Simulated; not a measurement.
# Trial structures of ZnGe3O4

ZnGe3O4 was placed in 8 structures, borrowed from other compounds or built from prototypes, and relaxed with PBEsol and then r2SCAN+rVV10 in a plane-wave code, symmetry kept. Energies are static, from a final single point; gaps are the least over its mesh and special points. The cells were built from prototypes, so some may not be known phases; spin polarisation is off.

| start | ends in | volume (Å³/atom) | energy, r2SCAN+rVV10 (meV/atom) | gap, r2SCAN+rVV10 (eV) | shaken (PBEsol) |
| --- | --- | --- | --- | --- | --- |
| CaCd3O4 type (No. 65) | Cmmm | 12.21 | 516 | metal | falls 370 meV |
| MgZn3O4 type (No. 8) | Cm | 14.57 | 0 | 1.98 | returns (8 atoms) |
| NbTl3S4 type (No. 217) | I-43m | 11.81 | 703 | metal | falls 571 meV |
| SrPb3S4 type (No. 166) | R-3m | 12.23 | 514 | metal | not tested |
| VCu3S4 type (No. 215) | P-43m | 20.26 | 860 | 0.68 | falls 454 meV |
| CdHg3Te4 type (No. 215) | P-43m | 15.06 | 559 | metal | falls 402 meV |
| MgZn3S4 type (No. 6) | Pm | 13.80 | 44 | 0.60 | returns (8 atoms) |
| SrCa3O4 type (No. 221) | Pm-3m | 12.30 | 553 | metal | falls 435 meV |

Energies count from the lowest cell; the last column tells what a randomly displaced small cell does when relaxed without symmetry, which tests only the distortions that fit it.

Of the symmetric cells the lowest is the one started from MgZn3O4 type (No. 8), which ends in Cm (No. 8), 44 meV an atom below the next (MgZn3S4 type (No. 6)). With PBEsol some shaken cells land within 15 meV an atom of the lowest symmetric one. Other structures, not tried here, could lie lower.

The cells shaken are PBEsol's, whose volumes can differ from those tabled by ten per cent. The falls are PBEsol's, in meV an atom on the shaken cell's own mesh; a cell that falls isn't a minimum, and its place in the table may change once it distorts.

The cells in order of energy (the first three):
- MgZn3O4 type (No. 8): Cm, 14.57 Å³ an atom. Zn has 4 O at 1.92–1.97 Å; Ge has 3 O at 1.92–2.07 Å; Ge has 3 O at 1.93–2.06 Å; Ge has 3 O at 1.82–2.06 Å; O has 2 Ge at 1.93 Å and 1 Zn at 1.95 Å; O has 4 Ge at 2.06–2.07 Å; O has 1 Ge at 1.82 Å and 2 Zn at 1.92 Å; O has 2 Ge at 1.92 Å and 1 Zn at 1.97 Å.
- MgZn3S4 type (No. 6): Pm, 13.80 Å³ an atom. Zn has 4 O at 1.94–2.08 Å; Ge has 3 O at 1.82–2.09 Å; Ge has 3 O at 1.91–1.92 Å; Ge has 3 O at 1.93–2.03 Å; O has 2 Ge at 1.92 Å and 1 Zn at 1.96 Å; O has 3 Ge at 1.91–1.93 Å; O has 1 Ge at 1.82 Å and 2 Zn at 1.94 Å; O has 3 Ge at 2.03–2.09 Å and 1 Zn at 2.08 Å.
- SrPb3S4 type (No. 166): R-3m, 12.23 Å³ an atom. Zn has 6 O at 2.18 Å; Ge has 6 O at 2.35–2.36 Å; Ge has 6 O at 2.34 Å; O has 6 Ge at 2.34–2.35 Å; O has 3 Zn at 2.18 Å and 3 Ge at 2.36 Å.

The lowest symmetric cell:
```
CELL_PARAMETERS angstrom
6.62286 -1.50067 0.02288
6.62286 1.50067 0.02288
-2.98105 0.00000 5.85314
ATOMIC_POSITIONS crystal
Zn 0.26012 0.26012 0.90304
Ge 0.72936 0.72936 0.40995
Ge 0.52038 0.52038 0.87171
Ge 0.97996 0.97996 0.30689
O 0.12167 0.12167 0.93873
O 0.55595 0.55595 0.21170
O 0.85994 0.85994 0.02462
O 0.21057 0.21057 0.57127
```

Spin-orbit coupling is left out.

Wall times with 8 atoms in the input: r2SCAN+rVV10 single point (8 runs), 7.6 to 92 s each; r2SCAN+rVV10 relaxation (8 runs), 17 s to 3.4 min each; PBEsol relaxation (15 runs), 9.2 s to 5.4 min each. They ran on 4 threads of Arm Neoverse V1 or Arm Neoverse V2. Launch command: `dft run input.yaml --threads 4 --pin off --max-ram 4608MiB --backend cpu --events-out ev --progress --plain --runs-dir out`. This isn't a like-for-like benchmark. The hosts were shared, so the times are rough. The program was a development build.
